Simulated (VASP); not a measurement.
# PrO (Fm-3m) in VASP: settings compared

One crystal, PrO, is run at these levels: PBEsol+U, PBE+U; tasks: single point.

Everything below comes from runs of VASP 6.6.1. Logs are shortened: lines on timing, memory, paths and dates and some standing lists are left out, and cuts for length are marked.

## 1. Starting point

It takes space group Fm-3m (No. 225, cubic). Conventional cell: a = 4.812 Å, b = 4.812 Å, c = 4.812 Å, α = 90.00°, β = 90.00°, γ = 90.00°. Pr (site symmetry m-3m) has 6 O at 2.41 Å as nearest neighbours. Around O (site symmetry m-3m) lie 6 Pr at 2.41 Å.

The cell comes from a database or a generator and needn't be the stable form of this composition.

## 2. Single point, PBEsol+U, collinear spin, random start

The input, INCAR:

```
PREC     = Accurate       # precision mode
ENCUT    = 520            # plane-wave cutoff, eV
EDIFF    = 1E-6           # SCF threshold, eV
ISMEAR   = 0              # smearing method
SIGMA    = 0.05           # smearing width, eV
LREAL    = F              # projectors in reciprocal space
LASPH    = T              # aspherical terms in the spheres
NELM     = 120            # most SCF steps
ALGO     = Normal         # electronic algorithm
ISIF     = 2              # what is computed and relaxed
LWAVE    = F              # write WAVECAR
LCHARG   = T              # write CHGCAR
ISPIN    = 2              # spin polarisation
MAGMOM   = 1.76 0         # initial moments
LORBIT   = 11             # projections on sites
LMAXMIX  = 6              # l up to which the mixer works
LDAU     = T              # DFT+U
LDAUTYPE = 2            
LDAUL    = 3 -1           # shell
LDAUU    = 3 0            # U, eV
LDAUJ    = 0 0          
LDAUPRINT= 1            
GGA      = PS             # functional
LELF     = T              # ELF
LVHAR    = T            
NBANDS   = 20             # bands
```

The input, KPOINTS:

```
regular mesh
0
Gamma
  7 7 7
```

The input, POSCAR:

```
PrO
1.0
    0.0000000000      2.4058282800      2.4058282800
    2.4058282800      0.0000000000      2.4058282800
    2.4058282800      2.4058282800      0.0000000000
Pr O
1 1
Direct
    0.5000000000      0.5000000000      0.5000000000
    0.0000000000      0.0000000000      0.0000000000
```

Potentials or basis: VASP PAW PBE potentials, release 64 (Pr, O).

Launch:

```
$ cat potpaw_PBE.64/Pr/POTCAR potpaw_PBE.64/O/POTCAR > POTCAR
$ mpirun -np 1 vasp_std > vasp.out
```

OUTCAR:

```text
PREC = Accurate
   ENCUT = 520
   EDIFF = 1E-6
   ISMEAR = 0
   LREAL = F
   LASPH = T
   NELM = 120
   ISIF = 2
   ISPIN = 2
   LORBIT = 11
   GGA = PS

 ion  position               nearest neighbor table
   1  0.500  0.500  0.500-   2 2.41   2 2.41   2 2.41   2 2.41   2 2.41   2 2.41
   2  0.000  0.000  0.000-   1 2.41   1 2.41   1 2.41   1 2.41   1 2.41   1 2.41

  LATTYP: Found a face centered cubic cell.
 ALAT       =     4.8116565600

  Lattice vectors:

 A1 = (   0.0000000000,   2.4058282800,   2.4058282800)
 A2 = (   2.4058282800,   0.0000000000,   2.4058282800)
 A3 = (   2.4058282800,   2.4058282800,   0.0000000000)

Analysis of symmetry for initial positions (statically):
=====================================================================
 Subroutine PRICEL returns:
 Original cell was already a primitive cell.

 Routine SETGRP: Setting up the symmetry group for a
 face centered cubic supercell.

 Subroutine GETGRP returns: Found 48 space group operations
 (whereof 48 operations were pure point group operations)
 out of a pool of 48 trial point group operations.

The static configuration has the point symmetry O_h .

Analysis of symmetry for dynamics (positions and initial velocities):
=====================================================================
 Subroutine PRICEL returns:
 Original cell was already a primitive cell.

 Routine SETGRP: Setting up the symmetry group for a
 face centered cubic supercell.

 Subroutine GETGRP returns: Found 48 space group operations
 (whereof 48 operations were pure point group operations)
 out of a pool of 48 trial point group operations.

The dynamic configuration has the point symmetry O_h .

Analysis of structural, dynamic, and magnetic symmetry:
=====================================================================
 Subroutine PRICEL returns:
 Original cell was already a primitive cell.

 Routine SETGRP: Setting up the symmetry group for a
 face centered cubic supercell.

 Subroutine GETGRP returns: Found 48 space group operations
 (whereof 48 operations were pure point group operations)
 out of a pool of 48 trial point group operations.

The overall configuration has the point symmetry O_h .

 Subroutine INISYM returns: Found 48 space group operations
 (whereof 48 operations are pure point group operations),
 and found     1 'primitive' translations

----------------------------------------------------------------------------------------

                                     Primitive cell

  volume of cell :      27.8499

  direct lattice vectors                    reciprocal lattice vectors
     0.000000000  2.405828280  2.405828280    -0.207828632  0.207828632  0.207828632
     2.405828280  0.000000000  2.405828280     0.207828632 -0.207828632  0.207828632
     2.405828280  2.405828280  0.000000000     0.207828632  0.207828632 -0.207828632

  length of vectors
[... 127 lines left out ...]
 -0.0000  0.0221 -0.0000  0.0000 -0.0000 -0.0000 -0.0000
 -0.3163 -0.0000  0.4312  0.0000 -0.0000 -0.0000 -0.0000
  0.0000  0.0000  0.0000  0.0228  0.0000  0.0000  0.0000
  0.0000 -0.0000 -0.0000  0.0000  0.4312  0.0000  0.3163
  0.0000 -0.0000 -0.0000  0.0000  0.0000  0.6762 -0.0000
 -0.0000 -0.0000 -0.0000  0.0000  0.3163 -0.0000  0.2678

spin component  2

  0.0112  0.0000  0.0053  0.0000 -0.0000 -0.0000 -0.0000
  0.0000  0.0108  0.0000 -0.0000  0.0000  0.0000  0.0000
  0.0053  0.0000  0.0084  0.0000 -0.0000  0.0000  0.0000
  0.0000 -0.0000  0.0000  0.0152 -0.0000  0.0000  0.0000
 -0.0000  0.0000 -0.0000 -0.0000  0.0084 -0.0000 -0.0053
 -0.0000  0.0000  0.0000  0.0000 -0.0000  0.0044  0.0000
 -0.0000  0.0000  0.0000  0.0000 -0.0053  0.0000  0.0112

 occupancies and eigenvectors

  o =  0.0044  v =  0.0000  0.0000  0.0000  0.0000  0.0000  0.0000  0.0000  0.0010 -0.0000 -0.0013 -0.0000 -0.0030  1.0000 -0.0023      0.0000  0.0000  0.0000  0.0000  0.0000  0.0000  0.0000  0.0000  0.0000  0.0000  0.0000  0.0000  0.0000  0.0000
  o =  0.0044  v =  0.0000  0.0000  0.0000  0.0000  0.0000  0.0000  0.0000 -0.0032  0.0000  0.0041  0.0000 -0.7906 -0.0038 -0.6124      0.0000  0.0000  0.0000  0.0000  0.0000  0.0000  0.0000  0.0000  0.0000  0.0000  0.0000  0.0000  0.0000  0.0000
  o =  0.0044  v =  0.0000  0.0000  0.0000  0.0000  0.0000  0.0000  0.0000 -0.6124 -0.0000  0.7906 -0.0000  0.0041  0.0017  0.0032      0.0000  0.0000  0.0000  0.0000  0.0000  0.0000  0.0000  0.0000  0.0000  0.0000  0.0000  0.0000  0.0000  0.0000
  o =  0.0108  v =  0.0000  0.0000  0.0000  0.0000  0.0000  0.0000  0.0000 -0.0000  1.0000  0.0000 -0.0000  0.0000  0.0000 -0.0000      0.0000  0.0000  0.0000  0.0000  0.0000  0.0000  0.0000  0.0000  0.0000  0.0000  0.0000  0.0000  0.0000  0.0000
  o =  0.0152  v =  0.0000  0.0000  0.0000  0.0000  0.0000  0.0000  0.0000  0.7905  0.0000  0.6123 -0.0071  0.0032 -0.0000 -0.0042      0.0000  0.0000  0.0000  0.0000  0.0000  0.0000  0.0000  0.0000  0.0000  0.0000  0.0000  0.0000  0.0000  0.0000
  o =  0.0152  v =  0.0000  0.0000  0.0000  0.0000  0.0000  0.0000  0.0000 -0.0017 -0.0000 -0.0013  0.3813  0.5661  0.0000 -0.7308      0.0000  0.0000  0.0000  0.0000  0.0000  0.0000  0.0000  0.0000  0.0000  0.0000  0.0000  0.0000  0.0000  0.0000
  o =  0.0152  v =  0.0000  0.0000  0.0000  0.0000  0.0000  0.0000  0.0000  0.0068  0.0000  0.0052  0.9244 -0.2335  0.0000  0.3015      0.0000  0.0000  0.0000  0.0000  0.0000  0.0000  0.0000  0.0000  0.0000  0.0000  0.0000  0.0000  0.0000  0.0000
  o =  0.0221  v =  0.0000  1.0000  0.0000 -0.0000 -0.0000  0.0000  0.0000  0.0000  0.0000  0.0000  0.0000  0.0000  0.0000  0.0000      0.0000  0.0000  0.0000  0.0000  0.0000  0.0000  0.0000  0.0000  0.0000  0.0000  0.0000  0.0000  0.0000  0.0000
  o =  0.0228  v =  0.7903 -0.0000  0.6122 -0.0083 -0.0151  0.0000  0.0194  0.0000  0.0000  0.0000  0.0000  0.0000  0.0000  0.0000      0.0000  0.0000  0.0000  0.0000  0.0000  0.0000  0.0000  0.0000  0.0000  0.0000  0.0000  0.0000  0.0000  0.0000
  o =  0.0228  v =  0.0033 -0.0000  0.0026 -0.8826  0.2878 -0.0000 -0.3716  0.0000  0.0000  0.0000  0.0000  0.0000  0.0000  0.0000      0.0000  0.0000  0.0000  0.0000  0.0000  0.0000  0.0000  0.0000  0.0000  0.0000  0.0000  0.0000  0.0000  0.0000
  o =  0.0228  v = -0.0202  0.0000 -0.0157 -0.4700 -0.5403  0.0000  0.6975  0.0000  0.0000  0.0000  0.0000  0.0000  0.0000  0.0000      0.0000  0.0000  0.0000  0.0000  0.0000  0.0000  0.0000  0.0000  0.0000  0.0000  0.0000  0.0000  0.0000  0.0000
  o =  0.6762  v =  0.6124  0.0000 -0.7906 -0.0000  0.0000  0.0000  0.0000  0.0000  0.0000  0.0000  0.0000  0.0000  0.0000  0.0000      0.0000  0.0000  0.0000  0.0000  0.0000  0.0000  0.0000  0.0000  0.0000  0.0000  0.0000  0.0000  0.0000  0.0000
  o =  0.6762  v = -0.0000 -0.0000  0.0000 -0.0000  0.7727  0.2114  0.5985  0.0000  0.0000  0.0000  0.0000  0.0000  0.0000  0.0000      0.0000  0.0000  0.0000  0.0000  0.0000  0.0000  0.0000  0.0000  0.0000  0.0000  0.0000  0.0000  0.0000  0.0000
  o =  0.6762  v =  0.0000 -0.0000  0.0000  0.0000 -0.1671  0.9774 -0.1294  0.0000  0.0000  0.0000  0.0000  0.0000  0.0000  0.0000      0.0000  0.0000  0.0000  0.0000  0.0000  0.0000  0.0000  0.0000  0.0000  0.0000  0.0000  0.0000  0.0000  0.0000

 number of electron      18.9999998 magnetization       2.2997952

 Free energy of the ion-electron system (eV)
  ---------------------------------------------------
  ext. energy  EPLUGINS =         0.00000000
  ---------------------------------------------------
  free energy    TOTEN  =       -15.64571905 eV

  energy without entropy =      -15.63402935  energy(sigma->0) =      -15.63987420

 E-fermi :  10.0502     XC(G=0): -12.4745

 val. band max:       10.0480224256   @ k =  -0.4286   0.2857   0.0000
 cond. band min:      10.0608191872   @ k =   0.2857   0.1429   0.0000
 fundamental gap:      0.0127967616
 Fermi energy:        10.0501833215

 spin component 1

 k-point     1 :       0.0000    0.0000    0.0000
  band No.  band energies     occupation
      1     -26.1352      1.00000
      2      -9.3567      1.00000
      3      -7.0006      1.00000
      4      -7.0006      1.00000
      5      -7.0006      1.00000
      6       5.3565      1.00000
[... 436 lines left out ...]
      6       3.9071      1.00000
[... 12 lines left out ...]
     19      17.4271      0.00000
     20      18.5740      0.00000
 Fermi energy:        10.0501833215

 spin component 2

 k-point     1 :       0.0000    0.0000    0.0000
  band No.  band energies     occupation
      1     -25.1702      1.00000
      2      -9.3587      1.00000
      3      -6.2120      1.00000
      4      -6.2120      1.00000
      5      -6.2120      1.00000
      6       5.3965      1.00000
[... 449 lines left out ...]
     19      18.1323      0.00000
     20      18.9807      0.00000

------------------------ aborting loop because EDIFF is reached ----------------------------------------

  FORCE on cell =-STRESS in cart. coord.  units (eV):
  Direction    XX          YY          ZZ          XY          YZ          ZX
  --------------------------------------------------------------------------------------
  -------------------------------------------------------------------------------------
  Total        3.4993913      3.4993913      3.4993913     -0.0000000      0.0000000      0.0000000
  in kB      201.3164285    201.3164285    201.3164285     -0.0000000      0.0000000      0.0000000
  external PRESSURE =     201.3164285 kB  Pullay stress =       0.0000000 kB

 VOLUME and BASIS-vectors are now :
 -----------------------------------------------------------------------------
  energy-cutoff  :      520.00
  volume of cell :       27.85
      direct lattice vectors                 reciprocal lattice vectors
     0.000000000  2.405828280  2.405828280    -0.207828632  0.207828632  0.207828632
     2.405828280  0.000000000  2.405828280     0.207828632 -0.207828632  0.207828632
     2.405828280  2.405828280  0.000000000     0.207828632  0.207828632 -0.207828632

 POSITION                                       TOTAL-FORCE (eV/Angst)
 -----------------------------------------------------------------------------------
      2.40583      2.40583      2.40583         0.000000     -0.000000      0.000000
      0.00000      0.00000      0.00000        -0.000000      0.000000     -0.000000
 -----------------------------------------------------------------------------------
    total drift:                                0.000000      0.000000      0.000000

  FREE ENERGIE OF THE ION-ELECTRON SYSTEM (eV)
  ---------------------------------------------------
  free  energy   TOTEN  =       -15.6457190467 eV

  energy  without entropy=      -15.6340293484  energy(sigma->0) =      -15.63987420

 total charge

# of ion       s       p       d       f       tot
--------------------------------------------------
    1        1.951   5.371   0.675   2.182  10.180
    2        1.566   3.459   0.000   0.000   5.025
--------------------------------------------------
tot          3.517   8.831   0.675   2.182  15.205

 magnetization (x)

# of ion       s       p       d       f       tot
--------------------------------------------------
    1       -0.014  -0.033   0.078   2.046   2.078
    2       -0.003  -0.050   0.000   0.000  -0.053
--------------------------------------------------
tot         -0.017  -0.083   0.078   2.046   2.025
```

Wall time 40 s (1 thread of AMD EPYC 9R45 (Zen 5), shared host); peak memory 0.16 GiB.

Results:

- Free energy: -15.6457 eV
- Pressure: 20.1 GPa
- Band gap on the k mesh: none (metal or under the smearing width)
- Net moment: 2.30 μB per cell
- Site moments: Pr +2.08; O -0.05 μB
- Valence electrons inside the program's atomic spheres: Pr 10.18; O 5.03

Eigenvalues of the final occupation matrices:
```tsv
site	spin	trace	eigenvalues
site 1 f	1	2.12	0.02 0.02 0.02 0.02 0.68 0.68 0.68
site 1 f	2	0.07	0.00 0.00 0.00 0.01 0.02 0.02 0.02
```

Caveat: the magnetic or orbital state may not be the lowest; the PAW data sets were made with another functional, which shifts forces and pressure a little; spin-orbit coupling is left out, which moves the levels of the heavy elements.

## 3. Single point, PBEsol+U, collinear spin, ferromagnetic start

The input, INCAR:

```
PREC = Accurate
ENCUT = 520
EDIFF = 1E-6
ISMEAR = 0
SIGMA = 0.05
LREAL = F
LASPH = T
NELM = 100
ALGO = Normal
ISIF = 2
LWAVE = F
LCHARG = F
ISPIN = 2
MAGMOM = 2 0
LORBIT = 11
NUPDOWN = 4
LMAXMIX = 6
LDAU = T
LDAUTYPE = 2
LDAUL = 3 -1
LDAUU = 3 0
LDAUJ = 0 0
LDAUPRINT = 1
GGA = PS
NBANDS = 20
```

The input, KPOINTS:

```
Automatic mesh
0
Gamma
  7 7 7
```

POSCAR is that of step 2.

Potentials or basis: VASP PAW PBE potentials, release 64 (Pr, O).

Launch:

```
$ cat potpaw_PBE.64/Pr/POTCAR potpaw_PBE.64/O/POTCAR > POTCAR
$ mpirun -np 1 vasp_std > vasp.out
```

Wall time 26 s (1 thread of AMD EPYC 9R45 (Zen 5), shared host); peak memory 0.15 GiB.

Results (log left out):

| Item | Value |
| --- | --- |
| Free energy | -12.8986 eV |
| Pressure | 26.8 GPa |
| Net moment | 4.00 μB per cell |
| Site moments | Pr +2.77; O +0.36 μB |
| Valence electrons inside the program's atomic spheres | Pr 10.39; O 4.97 |

Eigenvalues of the final occupation matrices:
```
    site  spin  trace                         eigenvalues
site 1 f     1   2.44  0.03 0.03 0.03 0.03 0.78 0.78 0.78
site 1 f     2   0.03  0.00 0.00 0.00 0.00 0.01 0.01 0.01
```

Caveat: the magnetic or orbital state may not be the lowest; the moment is held away from its start; the PAW data sets were made with another functional, which shifts forces and pressure a little; spin-orbit coupling is left out, which moves the levels of the heavy elements; the total moment is fixed, so each spin has its own Fermi level. The state reached can hang on the start; a lower one may exist.

## 4. Single point, PBEsol+U, collinear spin, ferromagnetic start

The input, INCAR:

```
SYSTEM = PrO
  PREC = Accurate
  ENCUT = 520
  EDIFF = 1E-7
  ISMEAR = 0
  SIGMA = 0.05
  LREAL = .FALSE.
  LASPH = .TRUE.
  NELM = 120
  ALGO = Normal
  ISIF = 2
  LWAVE = .FALSE.
  LCHARG = .FALSE.
  ISPIN = 2
  MAGMOM = 2 0
  LORBIT = 11
  LMAXMIX = 6
  LDAU = .TRUE.
  LDAUTYPE = 2
  LDAUL = 3 -1
  LDAUU = 4 0
  LDAUJ = 0 0
  LDAUPRINT = 1
  GGA = PS
```

The input, KPOINTS:

```
regular mesh
0
G
  7 7 7
  0 0 0
```

POSCAR is that of step 3.

Potentials or basis: VASP PAW PBE potentials, release 64 (Pr, O).

Launch:

```
$ cat potpaw_PBE.64/Pr/POTCAR potpaw_PBE.64/O/POTCAR > POTCAR
$ mpirun -np 1 vasp_std > vasp.out
```

OUTCAR:

```text
SYSTEM = PrO
   PREC = Accurate
   ENCUT = 520
   EDIFF = 1E-7
   ISMEAR = 0
   LREAL = .FALSE.
   LASPH = .TRUE.
   NELM = 120
   ISIF = 2
   ISPIN = 2
   LORBIT = 11
   GGA = PS

 ion  position               nearest neighbor table
   1  0.500  0.500  0.500-   2 2.41   2 2.41   2 2.41   2 2.41   2 2.41   2 2.41
   2  0.000  0.000  0.000-   1 2.41   1 2.41   1 2.41   1 2.41   1 2.41   1 2.41

  LATTYP: Found a face centered cubic cell.
 ALAT       =     4.8116565600

  Lattice vectors:

 A1 = (   0.0000000000,   2.4058282800,   2.4058282800)
 A2 = (   2.4058282800,   0.0000000000,   2.4058282800)
 A3 = (   2.4058282800,   2.4058282800,   0.0000000000)

Analysis of symmetry for initial positions (statically):
=====================================================================
 Subroutine PRICEL returns:
 Original cell was already a primitive cell.

[... 909 lines left out ...]
      8       6.2243      1.00000
      9      10.6977      0.00000
     10      11.9475      0.00000
     11      14.0412      0.00000
     12      14.0870      0.00000
     13      14.1305      0.00000
     14      14.2501      0.00000

------------------------ aborting loop because EDIFF is reached ----------------------------------------

  FORCE on cell =-STRESS in cart. coord.  units (eV):
  Direction    XX          YY          ZZ          XY          YZ          ZX
  --------------------------------------------------------------------------------------
  -------------------------------------------------------------------------------------
  Total        3.9375946      3.9375946      3.9375946      0.0000000      0.0000000      0.0000000
  in kB      226.5258180    226.5258180    226.5258180      0.0000000      0.0000000      0.0000000
  external PRESSURE =     226.5258180 kB  Pullay stress =       0.0000000 kB

 VOLUME and BASIS-vectors are now :
 -----------------------------------------------------------------------------
  energy-cutoff  :      520.00
  volume of cell :       27.85
      direct lattice vectors                 reciprocal lattice vectors
     0.000000000  2.405828280  2.405828280    -0.207828632  0.207828632  0.207828632
     2.405828280  0.000000000  2.405828280     0.207828632 -0.207828632  0.207828632
     2.405828280  2.405828280  0.000000000     0.207828632  0.207828632 -0.207828632

 POSITION                                       TOTAL-FORCE (eV/Angst)
 -----------------------------------------------------------------------------------
      2.40583      2.40583      2.40583         0.000000     -0.000000     -0.000000
      0.00000      0.00000      0.00000        -0.000000      0.000000      0.000000
 -----------------------------------------------------------------------------------
    total drift:                                0.000000      0.000000      0.000000

  FREE ENERGIE OF THE ION-ELECTRON SYSTEM (eV)
  ---------------------------------------------------
  free  energy   TOTEN  =       -15.2574940364 eV

  energy  without entropy=      -15.2457618836  energy(sigma->0) =      -15.25162796

 total charge

# of ion       s       p       d       f       tot
--------------------------------------------------
    1        1.953   5.376   0.660   2.219  10.207
    2        1.566   3.463   0.000   0.000   5.030
--------------------------------------------------
tot          3.519   8.839   0.660   2.219  15.237

 magnetization (x)

# of ion       s       p       d       f       tot
--------------------------------------------------
    1       -0.014  -0.034   0.059   2.103   2.114
    2       -0.003  -0.050   0.000   0.000  -0.053
--------------------------------------------------
tot         -0.018  -0.084   0.059   2.103   2.061
```

stdout:

```text
POSCAR found type information on POSCAR PrO
 POSCAR found :  2 types and       2 ions
 scaLAPACK will be used
 -----------------------------------------------------------------------------
|                                                                             |
|                                                                             |
|     You enforced a specific xc type in the INCAR file but a different       |
|     I HOPE YOU KNOW WHAT YOU ARE DOING!                                     |
|                                                                             |
 -----------------------------------------------------------------------------

 LDA part: xc-table for (Slater+PW92), standard interpolation
 POSCAR, INCAR and KPOINTS ok, starting setup
 FFT: planning ... GRIDC
 FFT: planning ... GRID_SOFT
 FFT: planning ... GRID
 WAVECAR not read
 entering main loop
```

Wall time 35 s (1 thread of AMD EPYC 9R45 (Zen 5), shared host); peak memory 0.16 GiB.

What came out:

```yaml
Free_energy: -15.2575 eV
Pressure: 22.7 GPa
Band_gap_on_the_k_mesh: none (metal or under the smearing width)
Net_moment: 2.30 μB per cell
Site_moments: Pr +2.11; O -0.05 μB
Valence_electrons_inside_the_program's_atomic_spheres: Pr 10.21; O 5.03
```

Eigenvalues of the final occupation matrices:
| site | spin | trace | eigenvalues |
| --- | --- | --- | --- |
| site 1 f | 1 | 2.17 | 0.01 0.02 0.02 0.02 0.70 0.70 0.70 |
| site 1 f | 2 | 0.06 | 0.00 0.00 0.00 0.01 0.01 0.01 0.01 |

Caveat: the magnetic or orbital state may not be the lowest; the PAW data sets were made with another functional, which shifts forces and pressure a little; spin-orbit coupling is left out, which moves the levels of the heavy elements. The state reached can hang on the start; a lower one may exist.

[end of part 1 of 2]
